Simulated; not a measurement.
All numbers below come from DFT PBE, scalar-relativistic, plane waves, PAW. All cells share a 420 eV cutoff and Γ-centred k meshes spaced about 0.3 Å⁻¹ or finer (0.25 for metals, 2π included). Collinear spin where magnetic atoms keep a moment.

Relaxed structures of LiFeCl4, with energies over the first row. Coordination counts Cl atoms around Fe and Li (those within 1.25 times the shortest such distance or 1.15 times the sum of covalent radii, 1.27 where that leaves under three).

```tsv
#	form	sites	V (Å³/atom)	coordination	ΔE (meV/atom)	moments
1	R3m	Li 3a; Fe 3a; Cl 9b, 3a	27.6	Li 3, Fe 4	0	ferromagnetic moments up to 3.6 μB
2	Cmmm	Li 2b; Fe 2c; Cl 8o	35.7	Li 4, Fe 4	100	ferromagnetic moments up to 2.6 μB
3	Cmmm	Li 2b; Fe 2a; Cl 8p	40.0	Li 4, Fe 4	105	ferromagnetic moments up to 2.6 μB
```

A further structure, relaxed alike (ferromagnetic moments up to 3.8 μB):

Space group Cmmm (No. 65). a = 8.060 Å, b = 9.626 Å, c = 3.583 Å, α = 90.00°, β = 90.00°, γ = 90.00°
```
atom  site  symmetry       x       y       z
  Li    2c       mmm  0.5000  0.0000  0.5000
  Fe    2a       mmm  0.0000  0.0000  0.0000
  Cl    4j       m2m  0.5000  0.3283  0.5000
  Cl    4g       2mm  0.2941  0.0000  0.0000
```

Task: Where does it fall in the ranking, and at what energy?

Result: It falls between rows 1 and 2, 42 meV/atom above row 1, with space group Cmmm (No. 65) and 23.2 Å³/atom. Counting Cl atoms around Fe and Li, this cell has Li 4, Fe 6 and row 1 has Li 3, Fe 4. Around Li lie 4 Cl at 2.44 Å; Fe is surrounded by 6 Cl at 2.37–2.44 Å; Cl on a site of symmetry m2m has 2 Fe at 2.44 Å; Cl on a site of symmetry 2mm has 1 Fe at 2.37 Å and 2 Li at 2.44 Å.

Weakly bound directions are ill-defined at this level, which has no dispersion term (R3m, Cmmm at 23.2 Å³/atom, Cmmm at 35.7 Å³/atom, Cmmm at 40.0 Å³/atom), and this can change margins and order among such cells. No Hubbard U is applied to the 3d shell of Fe. Another magnetic order may lie lower. With atoms moved at random, row 1 came back. Row 2, row 3 and the further cell had no clear such test and can be saddle points.

Wall time of the runs, where recorded: PBE cell relaxation (4 runs, 6 atoms), 32 s to 1.8 min each on one thread; PBE phonon run, 2.7 min on 3 threads. They ran on AMD EPYC 9R45 (Zen 5). Launch command of the longest: `dft run input.yaml --threads 3 --pin off --max-ram 7680MiB --backend cpu --events-out ev --progress --plain --runs-dir out`. The times give a sense of scale, and aren't a controlled comparison. The hosts were shared with other jobs. The program was a development build.
